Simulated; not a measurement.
All numbers below come from an electronic-structure code, DFT PBE, scalar-relativistic, plane waves, PAW. All cells share a 420 eV cutoff and Γ-centred k meshes spaced about 0.3 Å⁻¹ or finer (0.25 for metals, 2π included). No spin polarisation in the final relaxations.

These are static total energies at zero pressure. All come from trial cells, and lower structures may exist.

Question: Order these relaxed structures of Ti4Mo by energy, lowest first, with the energy over the lowest of them.
A.

```cif
data_structure
_symmetry_space_group_name_H-M 'I4/m'
_symmetry_Int_Tables_number 87
_cell_length_a 7.2543
_cell_length_b 7.2543
_cell_length_c 3.2103
_cell_angle_alpha 90.000
_cell_angle_beta 90.000
_cell_angle_gamma 90.000
_cell_volume 168.94
loop_
_atom_site_label
_atom_site_type_symbol
_atom_site_symmetry_multiplicity
_atom_site_Wyckoff_symbol
_atom_site_fract_x
_atom_site_fract_y
_atom_site_fract_z
_atom_site_occupancy
Ti1 Ti 8 h 0.09060 0.71954 0.50000 1
Mo1 Mo 2 a 0.00000 0.00000 0.00000 1
```

B.

```cif
data_structure
_symmetry_space_group_name_H-M 'I4/mmm'
_symmetry_Int_Tables_number 139
_cell_length_a 3.1710
_cell_length_b 3.1710
_cell_length_c 16.7922
_cell_angle_alpha 90.000
_cell_angle_beta 90.000
_cell_angle_gamma 90.000
_cell_volume 168.85
loop_
_atom_site_label
_atom_site_type_symbol
_atom_site_symmetry_multiplicity
_atom_site_Wyckoff_symbol
_atom_site_fract_x
_atom_site_fract_y
_atom_site_fract_z
_atom_site_occupancy
Ti1 Ti 4 e 0.00000 0.00000 0.19744 1
Ti2 Ti 4 e 0.50000 0.50000 0.08864 1
Mo1 Mo 2 a 0.00000 0.00000 0.00000 1
```

C.

```cif
data_structure
_symmetry_space_group_name_H-M 'Fmmm'
_symmetry_Int_Tables_number 69
_cell_length_a 3.0988
_cell_length_b 4.8004
_cell_length_c 22.7046
_cell_angle_alpha 90.000
_cell_angle_beta 90.000
_cell_angle_gamma 90.000
_cell_volume 337.74
loop_
_atom_site_label
_atom_site_type_symbol
_atom_site_symmetry_multiplicity
_atom_site_Wyckoff_symbol
_atom_site_fract_x
_atom_site_fract_y
_atom_site_fract_z
_atom_site_occupancy
Ti1 Ti 8 i 0.50000 0.00000 0.09194 1
Ti2 Ti 8 i 0.00000 0.00000 0.19870 1
Mo1 Mo 4 a 0.00000 0.00000 0.00000 1
```

Answer: A (0 meV/atom), B (51 meV/atom), C (68 meV/atom). Forms: A Ti and Mo ordered on bcc sites, I4/m; B Ti and Mo ordered on bcc sites, I4/mmm; C Ti and Mo ordered on bcc sites, Fmmm. Counting all near atoms (those within 1.25 times the shortest distance at each site; a plus sign parts nearer from farther groups; a slash parts the counts of unlike sites): A has Ti 12, Mo 8+2; B has Ti 13, Mo 8+6; C has Ti 12/14, Mo 14.

With atoms moved at random, I4/m came back. Without a clear test, and held by symmetry: I4/mmm and Fmmm. Some candidate types were left out of the draw beforehand, so a known form may be missing.

Cost: 6 of the runs behind this (PBE cell relaxation; inputs of 5 atoms) took 11 s to 2.4 min of wall time each (median 41 s), on one thread of Intel Xeon 6975P-C (Granite Rapids). Launch command: `dft run input.yaml --threads 1 --pin off --max-ram 2560MiB --backend cpu --events-out ev --progress --plain --runs-dir out`. The hosts were shared with other jobs. The program was a development build.
